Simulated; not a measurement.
CsSrBr3 in the cubic perovskite structure, relaxed with r2SCAN in a PAW code. It is cubic, Pm-3m (No. 221); conventional cell a = 5.964 Å, 42.43 Å³ an atom. Cs has 12 Br at 4.22 Å; Sr has 6 Br at 2.98 Å; Br has 2 Sr at 2.98 Å and 4 Cs at 4.22 Å.

The axes x, y and z are those of this cell:
```
Cs Sr Br
1.0
     5.96417    0.00000    0.00000
     0.00000    5.96417    0.00000
     0.00000    0.00000    5.96417
Cs Sr Br
1 1 3
Direct
  0.00000 0.00000 0.00000
  0.50000 0.50000 0.50000
  0.50000 0.50000 0.00000
  0.50000 0.00000 0.50000
  0.00000 0.50000 0.50000
```

Unstrained: With PBE the valence top lies at R and the conduction bottom at Γ, 4.246 eV higher; the smallest vertical gap, at Γ, is 4.461 eV. With r2SCAN the valence top lies at R and the conduction bottom at Γ, 4.925 eV higher; the smallest vertical gap, at Γ, is 5.146 eV. The HSE06 gap is indirect, 5.377 eV (R to Γ), below the direct gap of 5.602 eV at Γ. Meshes: PBE 4×4×4, r2SCAN 4×4×4, HSE06 4×4×4. Strains are changes of length per length. After each strain the atoms were relaxed again with r2SCAN in this cell and within any symmetry left, so distortions that break it or need a larger cell weren't tested; points keep the names that they have in the unstrained zone. All values are calculated for a non-magnetic cell, which may be hypothetical.

**Question.** Apply isotropic -2.5 % on every length. How far does the gap move, against the unstrained cell?

**Answer.** PBE: the gap goes from 4.246 to 4.420 eV (+0.175 eV). r2SCAN: the gap goes from 4.925 to 5.106 eV (+0.181 eV). HSE06: the gap goes from 5.377 to 5.559 eV (+0.182 eV). The r2SCAN energy rises by 15.9 meV an atom.

**Question.** One strain changed the r2SCAN stress by xx -1.83, yy -1.83, zz +0.03 GPa (compression positive) and the gap by -0.215 eV (PBE), -0.221 eV (r2SCAN), -0.223 eV (HSE06). Which kind of strain was it, and roughly how large?

**Answer.** Epitaxial +5.0 % in the xy plane, free normal strain -1.13 %. The pattern of the stress gives the kind; the size needs the stiffness, so it is an estimate.

**Question.** Estimate what uniaxial -3.0 % along z, other directions held does to the gap.

**Answer.** PBE: the gap goes from 4.246 to 4.301 eV (+0.056 eV). r2SCAN: the gap goes from 4.925 to 4.982 eV (+0.057 eV). HSE06: the gap goes from 5.377 to 5.435 eV (+0.058 eV). The r2SCAN energy rises by 6.3 meV an atom.

**Question.** Estimate what isotropic +1.5 % on every length does to the gap.

**Answer.** PBE: the gap goes from 4.246 to 4.144 eV (-0.101 eV). r2SCAN: the gap goes from 4.925 to 4.822 eV (-0.103 eV). HSE06: the gap goes from 5.377 to 5.271 eV (-0.105 eV). The r2SCAN energy rises by 4.7 meV an atom.

The runs are scalar-relativistic, without spin-orbit coupling.

The meshes of the hybrids are coarse, so their gaps aren't converged to the digits shown.

Wall-clock times with 5 atoms in the input: PBE single point (5 runs), 1.3 to 1.9 s each; r2SCAN single point (5 runs), 2.8 to 4.4 s each; HSE06 single point (5 runs), 53 to 78 s each. They ran on 4 threads of Arm Neoverse V2. Launch command: `dft run input.yaml --threads 4 --pin off --max-ram 4608MiB --backend cpu --events-out ev --progress --plain --runs-dir out`. Each time covers all that its run computed. The hosts were shared with other jobs. The program was a development build.
